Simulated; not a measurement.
Theory: DFT PBE, scalar-relativistic, plane waves, PAW. Settings: cutoff 420 eV, Γ-centred meshes spaced at most about 0.3 Å⁻¹, and about 0.25 Å⁻¹ or finer for metals (2π included), Gaussian smearing. No spin polarisation in the final relaxations.

These are static total energies at zero pressure.

Two forms of MgCdSeS₂ were relaxed alike.

A.

```xyz
5
Lattice="4.9098 0.0000 0.0000 0.0000 4.9098 0.0000 0.0000 0.0000 5.3108" Properties=species:S:1:pos:R:3 pbc="T T T"
Mg    0.0000    0.0000    0.0000
Cd    2.4549    2.4549    2.6554
Se    2.4549    2.4549    0.0000
S     0.0000    2.4549    2.6554
S     2.4549    0.0000    2.6554
```

B.

```xyz
5
Lattice="4.8369 -6.5793 0.0000 4.8369 6.5793 0.0000 0.0000 0.0000 4.5931" Properties=species:S:1:pos:R:3 pbc="T T T"
Mg    0.0000    0.0000    0.0000
Cd    4.8369    0.0000    0.0000
Se    4.8369    0.0000    2.2966
S     8.5505    0.0000    2.2966
S     1.1234    0.0000    2.2966
```

Problem. Which is lower in energy, and by how much?

Solution. B is lower, by 281 meV/atom. A has space group P4/mmm (No. 123), 25.6 Å³/atom and no gap on its mesh; B has space group Cmmm (No. 65), 58.5 Å³/atom and a gap of 0.13 eV. Counting S or Se atoms around Cd and Mg (for each partner element, those within 1.25 times its shortest distance or 1.15 times the sum of covalent radii, where it is the nearest in units of that sum or under 1.3; the shortest distance is added where it is long for a bond), A has Mg 4 from 3.5 Å, Cd 6 and B has Mg 4, Cd 2. B holds S–S pairs (shortest 2.25 Å); in A the shortest S–S distance is 3.47 Å. Both come from invented guesses. A third cell relaxed alike, in P4/nmm, lies 0.66 eV/atom below the lower of the two.

No dispersion correction is applied, so the spacing and binding between layers, chains or molecules are poorly described (Cmmm), and this can change margins and order among such cells. Kohn–Sham gaps at this level usually fall short of measured ones. A magnetic state wasn't ruled out in cells without spin, among them P4/mmm. Cells relaxed within their symmetry can be saddle points.

Time and hardware: 3 of the runs behind this (PBE cell relaxation; inputs of 5 to 10 atoms) took 26 s to 1.9 min of wall time each, on one thread of AMD EPYC 9R45 (Zen 5). Launch command: `dft run input.yaml --threads 1 --pin off --max-ram 2560MiB --backend cpu --events-out ev --progress --plain --runs-dir out`. The hosts were shared with other jobs. The program was a development build.
